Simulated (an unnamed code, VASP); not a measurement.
# Si24H7F in two plane-wave programs

Aim: how closely do two programs agree when they are given the same cell, functional and k mesh? The cell is taken from a series of runs on this material, whose earlier steps may have relaxed, scaled, displaced or heated it; both programs get it as it stands.

Program: the unnamed code. Level of theory: plane waves, with VASP 6.6.1 beside it; PBE. Results are calculated unless marked as measured.

**1. The starting structure**

The cell holds 32 atoms: 1 F, 7 H and 24 Si. Cell: a = 7.679 Å, b = 7.679 Å, c = 24.144 Å, α = 90.0°, β = 90.0°, γ = 60.0°. It derives from Si. As first built, before any earlier steps moved the atoms or strained the cell (in the runner's words): kind terminated face; group F; share_of_top_atoms 0.25; rest H; oxygen_in_back_bonds 0; lower_face H. Vacuum lies along c.

**2. The unnamed code: single point, PBE**

The unnamed code runs on its default PAW (the set named soft_2) files.

With cell and atoms fixed, the geometry can't cause a difference; cores, projectors, grids and the points listed under the comparison can.

input.yaml reads:

```yaml
crystal:
  lattice:
    - [7.6791796437, 0.0, 0.0]
    - [3.8395898218, 6.6503646517, 0.0]
    - [0.0, 0.0, 24.1437769138]
  atoms:
    - { symbol: F, position: [0.0, 0.0, 0.7103870482] }
    - { symbol: H, position: [0.5003379574, -0.0006759148, 0.7061410585] }
    - { symbol: H, position: [-0.0006759148, 0.5003379574, 0.7061410585] }
    - { symbol: H, position: [0.5003379574, 0.5003379574, 0.7061410585] }
    - { symbol: Si, position: [0.0, 0.0, 0.6426013704] }
    - { symbol: Si, position: [0.4998445774, 0.0003108452, 0.6439227454] }
    - { symbol: Si, position: [0.0003108452, 0.4998445774, 0.6439227454] }
    - { symbol: Si, position: [0.4998445774, 0.4998445774, 0.6439227454] }
    - { symbol: Si, position: [0.8326766657, 0.3346466686, 0.6116074215] }
    - { symbol: Si, position: [0.3333333333, 0.3333333333, 0.6117854778] }
    - { symbol: Si, position: [0.8326766657, 0.8326766657, 0.6116074215] }
    - { symbol: Si, position: [0.3346466686, 0.8326766657, 0.6116074215] }
    - { symbol: Si, position: [0.8335053389, 0.3329893223, 0.5136775378] }
    - { symbol: Si, position: [0.3333333333, 0.3333333333, 0.5139546663] }
    - { symbol: Si, position: [0.8335053389, 0.8335053389, 0.5136775378] }
    - { symbol: Si, position: [0.3329893223, 0.8335053389, 0.5136775378] }
    - { symbol: Si, position: [0.1667920878, 0.1667920878, 0.4806452118] }
    - { symbol: Si, position: [0.6664158244, 0.1667920878, 0.4806452118] }
    - { symbol: Si, position: [0.1667920878, 0.6664158244, 0.4806452118] }
    - { symbol: Si, position: [0.6666666667, 0.6666666667, 0.4806390918] }
    - { symbol: Si, position: [0.1666666667, 0.1666666667, 0.382862757] }
    - { symbol: Si, position: [0.6666666667, 0.1666666667, 0.382862757] }
    - { symbol: Si, position: [0.1666666667, 0.6666666667, 0.382862757] }
    - { symbol: Si, position: [0.6666666667, 0.6666666667, 0.382862757] }
    - { symbol: Si, position: [0.0, 0.0, 0.350400852] }
    - { symbol: Si, position: [0.5, 0.0, 0.350400852] }
    - { symbol: Si, position: [0.0, 0.5, 0.350400852] }
    - { symbol: Si, position: [0.5, 0.5, 0.350400852] }
    - { symbol: H, position: [0.0, 0.0, 0.289929783] }
    - { symbol: H, position: [0.5, 0.0, 0.289929783] }
    - { symbol: H, position: [0.0, 0.5, 0.289929783] }
    - { symbol: H, position: [0.5, 0.5, 0.289929783] }
kpoints:
  mp_grid: { grid: [3, 3, 1] }
scf:
  occupations: { method: fermi_dirac, width: 0.02 }
  n_extra_bands: 35
hamiltonian:
  xc: pbe
  pseudopotentials: { kind: paw }
output:
  forces: true
  write_potential: true
  volumetric_format: []
  efg: { contact_densities: true }
  dos:
    projected:
      site_lists:
        adsorbate: [0, 1, 2, 3]
        layer_1: [4, 5, 6, 7]
        layer_2: [8, 9, 10, 11]
        layer_3: [12, 13, 14, 15]
        middle: [16, 17, 18, 19]
        other_layers: [20, 21, 22, 23, 24, 25, 26, 27, 28, 29, 30, 31]
    de: 0.05
    e_range: [-30, 12]
    method: { smearing: { sigma: 0.12, scheme: gaussian } }
  eigenstates:
    kpoints:
      - [0.33333333, -0.33333333, 0.0]
      - [0.25, -0.375, 0.0]
      - [0.16666667, -0.41666667, 0.0]
      - [0.08333333, -0.45833333, 0.0]
      - [0.0, 0.5, 0.0]
      - [-0.08333333, 0.45833333, 0.0]
      - [-0.16666667, 0.41666667, 0.0]
      - [-0.25, 0.375, 0.0]
      - [-0.33333333, 0.33333333, 0.0]
      - [-0.41666667, 0.29166667, 0.0]
      - [0.5, 0.25, 0.0]
      - [0.41666667, 0.20833333, 0.0]
      - [0.33333333, 0.16666667, 0.0]
      - [0.25, 0.125, 0.0]
      - [0.16666667, 0.08333333, 0.0]
      - [0.08333333, 0.04166667, 0.0]
      - [0.0, 0.0, 0.0]
      - [0.07142857, 0.0, 0.0]
      - [0.14285714, 0.0, 0.0]
      - [0.21428571, 0.0, 0.0]
      - [0.28571429, 0.0, 0.0]
      - [0.35714286, 0.0, 0.0]
      - [0.42857143, 0.0, 0.0]
      - [0.5, 0.0, 0.0]
      - [-0.42857143, 0.0, 0.0]
      - [-0.35714286, 0.0, 0.0]
      - [-0.28571429, 0.0, 0.0]
      - [-0.21428571, 0.0, 0.0]
      - [-0.14285714, 0.0, 0.0]
      - [-0.07142857, 0.0, 0.0]
      - [0.04166667, 0.08333333, 0.0]
      - [0.08333333, 0.16666667, 0.0]
      - [0.125, 0.25, 0.0]
      - [0.16666667, 0.33333333, 0.0]
      - [0.20833333, 0.41666667, 0.0]
      - [0.25, 0.5, 0.0]
      - [0.29166667, -0.41666667, 0.0]
    e_range: [-8.0, 6.0]
    unfold:
      supercell_matrix: [[2, 0, 0], [0, 2, 0], [0, 0, 1]]
      layers:
        axis: 3
        edges: [0.124256, 0.425838, 0.425938, 0.575644, 0.575744, 0.876058]
efield:
  axis: 3
  dipole_correction: true
```

On the command line:

```sh
> dft run input.yaml --threads 4 --pin off --max-ram 8192MiB --backend cpu --events-out ev --progress --plain --runs-dir out
```

Numbers of over 12 decimals in the logs are rounded to 6 here.

What it wrote:

```text
scf.n_extra_bands = 35 over 55 filled bands (N_el = 110.0): the run solves 90 bands
Engine: dft, x86_64-unknown-linux-gnu
Pseudopotentials: kind: paw
Pseudopotential: F, paw, valence charge 7, recommended cutoff 420 eV (normal), F.paw
Pseudopotential: H, paw, valence charge 1, recommended cutoff 420 eV (normal), H.paw
Pseudopotential: Si, paw, valence charge 4, recommended cutoff 420 eV (normal), Si.paw
Functional definition: PBE
  parameter kappa = 0.804
  parameter beta = 0.066725
  exchange = pbe_x(kappa = kappa, mu = beta*pi^2/3)
  correlation = pbe_c(beta = beta)
Crystal: 32 atoms, lattice volume = 1233.007 Å³
Basis set: ecut = 420 eV, 24051 PW (Γ), exchange–correlation on 108×108×324 points (8 copies of the dense FFT grid, shifted against one another)
Bands: 90, of which v1, the nominal top of the filled ones, is band 55 counted from 1 (54 counted from 0)
Symmetry: 6 space group operations
Space group: P3m1 (ITA 156), of the structure as read, at distance tolerance 1.1e-4 Å
k-points: 3 of 9 (time reversal used)
Non-local potential: F, projectors of the file, l = 0: 2, l = 1: 2, l = 2: 1
Non-local potential: H, projectors of the file, l = 0: 2, l = 1: 1
Non-local potential: Si, projectors of the file, l = 0: 2, l = 1: 2, l = 2: 2
PAW form: soft (Blöchl's): semilocal exchange-correlation on the pseudo side does not see the compensation charge
PAW one-centre angular grid: F, 110 points (default); XC on 64 Gauss nodes
PAW one-centre angular grid: H, 110 points (default); XC on 64 Gauss nodes
PAW one-centre angular grid: Si, 110 points (default); XC on 64 Gauss nodes
Initial density: superposition of atomic densities (neutral atoms: chi_scale 0, normalization atom), corrected by the library's trained network
Initial wavefunctions: pseudopotential atomic-orbital guess
Functional: x = pbe(κ = 0.804, μ = 0.219515), c = pbe(β = 0.066725)
SCF iter   1: F=—  HF=-16178.870611 eV  |F-HF|=—  |Δ(HF+E_count)|=         —  Δρ=1.99e-3  dr2=4.82e-1  ethr=1.77e-3  p=-0.166 e·Å  D=-2.43e-2 V/Å  ΔV_dip=0.59 eV  dr2_dipole=5.53e-3  V_vac-E_F(+/−)=4.30/3.71 eV  ⟨swp⟩=9.0  Hψ=1595  notcnv=0  defer=23
efield: sawtooth ramp at fractional position 0.9502 (placed from the atoms, in the widest stretch of the axis that holds none; the zero of the levels goes with the place), width 0.1000; the density the first Hamiltonian is built on has a dipole p = -0.166 e·Å; the dipole correction subtracts the counter field D = -2.43e-2 V/Å, which shifts the + side's vacuum level by +0.59 eV against the − side's; the planar-averaged density in the ramp window peaks in size at 4.7e-6 e/Å³
preconditioner: auto → Resta (q_TF=auto, 1.824 Å⁻¹)  ε∞=2.7  [insulator: Δε(μ)=1.104 eV  Ē_g=8.496 eV  σ=0.020 eV  W_gap=1.00  n_scr=122 (ndim 8)  ℏωp=11.0 eV  f_vac=0.511  D(μ)=0.00/eV (n_scr^D=0)  ε∞_Penn≈2.7  vacuum switching on, ρ_ref=5.2e-3 e/Å³]
SCF iter   2: F=—  HF=-16178.800922 eV  |F-HF|=—  |Δ(HF+E_count)|=   6.97e-2  Δρ=1.02e-3  dr2=4.53e-2  ethr=4.38e-4  p=-0.121 e·Å  D=-1.78e-2 V/Å  ΔV_dip=0.43 eV  dr2_dipole=4.09e-3  V_vac-E_F(+/−)=4.60/4.17 eV  ⟨swp⟩=3.0  Hψ=368  notcnv=0  defer=81
SCF iter   3: F=—  HF=-16178.795497 eV  |F-HF|=—  |Δ(HF+E_count)|=   5.42e-3  Δρ=3.87e-4  dr2=3.52e-3  ethr=4.12e-5  p=-0.157 e·Å  D=-2.31e-2 V/Å  ΔV_dip=0.56 eV  dr2_dipole=3.90e-4  V_vac-E_F(+/−)=4.62/4.06 eV  ⟨swp⟩=3.0  Hψ=301  notcnv=0  defer=81
SCF iter   4: F=—  HF=-16178.796424 eV  |F-HF|=—  |Δ(HF+E_count)|=   9.27e-4  Δρ=1.91e-4  dr2=1.44e-3  ethr=3.20e-6  p=-0.146 e·Å  D=-2.14e-2 V/Å  ΔV_dip=0.52 eV  dr2_dipole=4.35e-4  V_vac-E_F(+/−)=4.62/4.10 eV  ⟨swp⟩=2.3  Hψ=337  notcnv=0  defer=81
SCF iter   5: F=—  HF=-16178.796849 eV  |F-HF|=—  |Δ(HF+E_count)|=   4.26e-4  Δρ=7.15e-5  dr2=8.06e-5  ethr=1.31e-6  p=-0.159 e·Å  D=-2.33e-2 V/Å  ΔV_dip=0.56 eV  dr2_dipole=8.71e-6  V_vac-E_F(+/−)=4.67/4.11 eV  ⟨swp⟩=2.0  Hψ=302  notcnv=0  defer=81
SCF iter   6: F=—  HF=-16178.797610 eV  |F-HF|=—  |Δ(HF+E_count)|=   7.61e-4  Δρ=4.07e-5  dr2=1.39e-5  ethr=7.33e-8  p=-0.158 e·Å  D=-2.32e-2 V/Å  ΔV_dip=0.56 eV  dr2_dipole=3.66e-7  V_vac-E_F(+/−)=4.67/4.12 eV  ⟨swp⟩=2.0  Hψ=424  notcnv=0  defer=81
SCF iter   7: F=—  HF=-16178.797615 eV  |F-HF|=—  |Δ(HF+E_count)|=   4.83e-6  Δρ=1.10e-5  dr2=1.68e-6  ethr=1.26e-8  p=-0.158 e·Å  D=-2.32e-2 V/Å  ΔV_dip=0.56 eV  dr2_dipole=2.04e-8  V_vac-E_F(+/−)=4.68/4.12 eV  ⟨swp⟩=2.0  Hψ=341  notcnv=0  defer=81
SCF iter   8: F=—  HF=-16178.797616 eV  |F-HF|=—  |Δ(HF+E_count)|=   7.52e-7  Δρ=2.56e-6  dr2=1.21e-7  ethr=1.53e-9  p=-0.158 e·Å  D=-2.32e-2 V/Å  ΔV_dip=0.56 eV  dr2_dipole=2.01e-9  V_vac-E_F(+/−)=4.68/4.12 eV  ⟨swp⟩=2.0  Hψ=354  notcnv=0  defer=81
SCF iter   9: F=-16178.797616 eV  HF=-16178.797616 eV  |F-HF|=1.97e-9  |Δ(HF+E_count)|=   5.96e-8  Δρ=8.16e-7  dr2=1.35e-8  ethr=9.09e-11  p=-0.158 e·Å  D=-2.32e-2 V/Å  ΔV_dip=0.56 eV  dr2_dipole=4.62e-12  V_vac-E_F(+/−)=4.68/4.12 eV  ⟨swp⟩=22.3  Hψ=2628  notcnv=0
SCF 1 converged in 9 iterations: F = -16178.797616 eV  dr2 = 1.35e-8
[...]
atom   4  H     -0.00078728    -0.00045454    -0.00118553
  atom   5  Si    -0.00000000    -0.00000000    -0.00124418
  atom   6  Si    -0.00000000     0.00046415    -0.00032505
  atom   7  Si     0.00040197    -0.00023208    -0.00032505
  atom   8  Si    -0.00040197    -0.00023208    -0.00032505
  atom   9  Si     0.00000000    -0.00036765     0.00083725
[...]
atom  17  Si    -0.00041950    -0.00024220     0.00007615
  atom  18  Si     0.00041950    -0.00024220     0.00007615
  atom  19  Si    -0.00000000     0.00048439     0.00007615
  atom  20  Si     0.00000000     0.00000000     0.00007344
  atom  21  Si     0.00098996     0.00057156    -0.07350395
  atom  22  Si    -0.00098996     0.00057156    -0.07350395
  atom  23  Si     0.00000000    -0.00114311    -0.07350395
  atom  24  Si    -0.00000000    -0.00000000    -0.07687284
  atom  25  Si     0.00000000     0.00000000     0.85434398
  atom  26  Si     0.00000000    -0.00208767     0.84923748
  atom  27  Si    -0.00180797     0.00104383     0.84923748
  atom  28  Si     0.00180797     0.00104383     0.84923748
  atom  29  H     -0.00000000     0.00000000    -0.77602280
  atom  30  H     -0.00000000    -0.00000514    -0.77647953
  atom  31  H     -0.00000445     0.00000257    -0.77647953
  atom  32  H      0.00000445     0.00000257    -0.77647953
  max |Σ_I F_I| component: 2.03e-6 eV/Å
--- PAW observables at the nuclei: V_zz in 10²¹ V/m², potentials from the cell's mean, atoms counted from 1 ---
  atom   1  F  V_zz =   +11.704346   η = 0.0000   by run symmetry: allowed
            electrostatic potential = -729.680418 V   contact ρ = 3128.327473 e/Å³
  atom   2  H  V_zz =    +1.311642   η = 0.0041   by run symmetry: allowed
            electrostatic potential = -34.553518 V   contact ρ = 2.895247 e/Å³
  atom   3  H  V_zz =    +1.311642   η = 0.0041   by run symmetry: allowed
            electrostatic potential = -34.553518 V   contact ρ = 2.895247 e/Å³
  atom   4  H  V_zz =    +1.311642   η = 0.0041   by run symmetry: allowed
            electrostatic potential = -34.553518 V   contact ρ = 2.895247 e/Å³
  atom   5  Si V_zz =    +4.503819   η = 0.0000   by run symmetry: allowed
            electrostatic potential = -1350.326574 V   contact ρ = 12810.062078 e/Å³
  atom   6  Si V_zz =    -1.434455   η = 0.0572   by run symmetry: allowed
            electrostatic potential = -1351.322698 V   contact ρ = 12809.588852 e/Å³
  atom   7  Si V_zz =    -1.434455   η = 0.0572   by run symmetry: allowed
            electrostatic potential = -1351.322698 V   contact ρ = 12809.588852 e/Å³
  atom   8  Si V_zz =    -1.434455   η = 0.0572   by run symmetry: allowed
            electrostatic potential = -1351.322698 V   contact ρ = 12809.588852 e/Å³
  atom   9  Si V_zz =    +0.523432   η = 0.6576   by run symmetry: allowed
            electrostatic potential = -1351.385545 V   contact ρ = 12810.235129 e/Å³
  atom  10  Si V_zz =    +0.367069   η = 0.0000   by run symmetry: allowed
            electrostatic potential = -1351.319375 V   contact ρ = 12810.135189 e/Å³
  atom  11  Si V_zz =    +0.523432   η = 0.6576   by run symmetry: allowed
            electrostatic potential = -1351.385545 V   contact ρ = 12810.235129 e/Å³
  atom  12  Si V_zz =    +0.523432   η = 0.6576   by run symmetry: allowed
            electrostatic potential = -1351.385545 V   contact ρ = 12810.235129 e/Å³
  atom  13  Si V_zz =    +0.293172   η = 0.2136   by run symmetry: allowed
            electrostatic potential = -1351.143620 V   contact ρ = 12810.525693 e/Å³
  atom  14  Si V_zz =    +0.036999   η = 0.0000   by run symmetry: allowed
            electrostatic potential = -1351.161812 V   contact ρ = 12810.480794 e/Å³
  atom  15  Si V_zz =    +0.293172   η = 0.2136   by run symmetry: allowed
            electrostatic potential = -1351.143620 V   contact ρ = 12810.525693 e/Å³
  atom  16  Si V_zz =    +0.293172   η = 0.2136   by run symmetry: allowed
            electrostatic potential = -1351.143620 V   contact ρ = 12810.525693 e/Å³
  atom  17  Si V_zz =    +0.141072   η = 0.1796   by run symmetry: allowed
            electrostatic potential = -1351.161882 V   contact ρ = 12810.468741 e/Å³
  atom  18  Si V_zz =    +0.141072   η = 0.1796   by run symmetry: allowed
            electrostatic potential = -1351.161882 V   contact ρ = 12810.468741 e/Å³
  atom  19  Si V_zz =    +0.141072   η = 0.1796   by run symmetry: allowed
            electrostatic potential = -1351.161882 V   contact ρ = 12810.468741 e/Å³
  atom  20  Si V_zz =    +0.131698   η = 0.0000   by run symmetry: allowed
            electrostatic potential = -1351.142389 V   contact ρ = 12810.511532 e/Å³
  atom  21  Si V_zz =    +0.232249   η = 0.0012   by run symmetry: allowed
            electrostatic potential = -1351.290968 V   contact ρ = 12810.140884 e/Å³
  atom  22  Si V_zz =    +0.232249   η = 0.0012   by run symmetry: allowed
            electrostatic potential = -1351.290968 V   contact ρ = 12810.140884 e/Å³
  atom  23  Si V_zz =    +0.232249   η = 0.0012   by run symmetry: allowed
            electrostatic potential = -1351.290968 V   contact ρ = 12810.140884 e/Å³
  atom  24  Si V_zz =    +0.210121   η = 0.0000   by run symmetry: allowed
            electrostatic potential = -1351.293915 V   contact ρ = 12810.141148 e/Å³
  atom  25  Si V_zz =    -1.839894   η = 0.0000   by run symmetry: allowed
            electrostatic potential = -1351.363630 V   contact ρ = 12809.564501 e/Å³
  atom  26  Si V_zz =    -1.840385   η = 0.0097   by run symmetry: allowed
            electrostatic potential = -1351.365426 V   contact ρ = 12809.565133 e/Å³
  atom  27  Si V_zz =    -1.840385   η = 0.0097   by run symmetry: allowed
            electrostatic potential = -1351.365426 V   contact ρ = 12809.565133 e/Å³
  atom  28  Si V_zz =    -1.840385   η = 0.0097   by run symmetry: allowed
            electrostatic potential = -1351.365426 V   contact ρ = 12809.565133 e/Å³
  atom  29  H  V_zz =    +1.586917   η = 0.0000   by run symmetry: allowed
            electrostatic potential = -34.545671 V   contact ρ = 3.004169 e/Å³
  atom  30  H  V_zz =    +1.587304   η = 0.0001   by run symmetry: allowed
            electrostatic potential = -34.548418 V   contact ρ = 3.004277 e/Å³
  atom  31  H  V_zz =    +1.587304   η = 0.0001   by run symmetry: allowed
            electrostatic potential = -34.548418 V   contact ρ = 3.004277 e/Å³
  atom  32  H  V_zz =    +1.587304   η = 0.0001   by run symmetry: allowed
            electrostatic potential = -34.548418 V   contact ρ = 3.004277 e/Å³
--- Band table (eV) ---
  k-point 0: bands = [... 51 lower, -0.8900, -0.8900, -0.4547, -0.4547, 0.6270, 0.6601, 0.6601, 1.0676, ... 31 higher]
  k-point 1: bands = [... 51 lower, -1.7335, -1.4907, -1.3793, -0.8513, 0.7838, 1.3617, 1.4762, 1.5982, ... 31 higher]
  k-point 2: bands = [... 51 lower, -2.2158, -1.7671, -1.6246, -1.5967, 1.6798, 2.0552, 2.1090, 2.1330, ... 31 higher]
```

Run time: 2.3 min. Hardware: 4 threads of Intel Xeon at 2.80GHz (Skylake/Cascade Lake), shared host; peak memory 4.4 GiB.

Reading the cycles: dr2 is the Hartree energy of the density residual (eV), the measure of convergence; HF is the Harris–Foulkes estimate of the energy, which meets the free energy F at convergence.

(Continued in part 2 of 2.)

[Lines on the potential files, build, host, timing and source positions are cut from VASP's logs without a mark.]

[Logs are printed without paths, hosts, clocks, repeated set-up lines and the standing remarks that a program may print on its own settings, such as how far it seeks lower states.]

[Hosts, paths, dates, database ids (printed as entryN), source tags and the programs' standing remarks are cut or masked in the printed files.]

[VASP runs that did not converge can be left out without a line of their own.]
